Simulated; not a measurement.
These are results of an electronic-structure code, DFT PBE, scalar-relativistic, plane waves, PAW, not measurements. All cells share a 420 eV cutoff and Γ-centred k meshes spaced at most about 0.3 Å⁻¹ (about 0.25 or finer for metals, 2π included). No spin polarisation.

These are static total energies at zero pressure.

Question: Order these relaxed structures of GaSb₂ by energy, lowest first, with the energy over the lowest of them.
A.

```xyz
6
Lattice="4.0706 0.0000 0.0000 -2.0353 3.5252 0.0000 0.0000 0.0000 11.2352" Properties=species:S:1:pos:R:3 pbc="T T T"
Ga    0.0000    2.3501    2.8088
Ga    2.0353    1.1751    8.4264
Sb    0.0000    2.3501    6.6493
Sb    2.0353    1.1751    1.0317
Sb    0.0000    2.3501   10.2035
Sb    2.0353    1.1751    4.5859
```

B.

```xyz
6
Lattice="4.2261 0.0000 0.0000 0.0000 4.2261 0.0000 0.0000 0.0000 9.0059" Properties=species:S:1:pos:R:3 pbc="T T T"
Ga    2.1131    0.0000    3.3605
Ga    0.0000    2.1131    5.6454
Sb    0.0000    0.0000    0.0000
Sb    2.1131    2.1131    0.0000
Sb    2.1131    0.0000    6.2481
Sb    0.0000    2.1131    2.7578
```

C.

```xyz
6
Lattice="3.4362 0.0000 0.0000 -1.7181 2.9759 0.0000 0.0000 0.0000 23.9189" Properties=species:S:1:pos:R:3 pbc="T T T"
Ga    0.0000    0.0000    0.0000
Ga    0.0000    0.0000   11.9594
Sb    0.0000    1.9839   21.8077
Sb    0.0000    1.9839   14.0706
Sb    1.7181    0.9920    2.1112
Sb    1.7181    0.9920    9.8482
```

D.

```xyz
3
Lattice="8.2559 0.0000 0.0000 0.0000 2.1771 2.2410 0.0000 -2.1771 2.2410" Properties=species:S:1:pos:R:3 pbc="T T T"
Ga    0.0000    0.0000    3.3794
Sb    2.5887    0.0000    0.5597
Sb    5.6671    0.0000    0.5597
```

Answer: D (0 meV/atom), A (20 meV/atom), B (86 meV/atom), C (100 meV/atom). Forms: D Amm2; A P6_3/mmc; B P4/nmm; C P6_3/mmc. Counting Sb atoms around Ga (those within 1.25 times the shortest such distance or 1.15 times the sum of covalent radii; a plus sign parts nearer from farther groups): D has Ga 2+4+2; A has Ga 6; B has Ga 5; C has Ga 6. B holds Sb–Sb nets (shortest 2.99 Å) (bonds between like non-metal atoms; other contacts aren't counted). Origin: A, B and C, invented; D, invented, then shaken at random and relaxed again. The lowest form computed isn't among them: it has space group P-3m1 (No. 164), 26.3 Å³/atom and lies 62 meV/atom below the best shown. Even the lowest of the cells shown lies +0.11 eV/atom against the elements.

The k mesh leaves some 4 meV/atom of noise in the energy of each metallic cell. Weakly bound directions are ill-defined at this level, which has no dispersion term (P6_3/mmc at 40.8 Å³/atom), and this can change margins and order among such cells. Spin–orbit coupling, which can matter for Sb, is left out. Cells relaxed within their symmetry can be saddle points. Some candidate types were left out of the draw beforehand, so a known form may be missing.
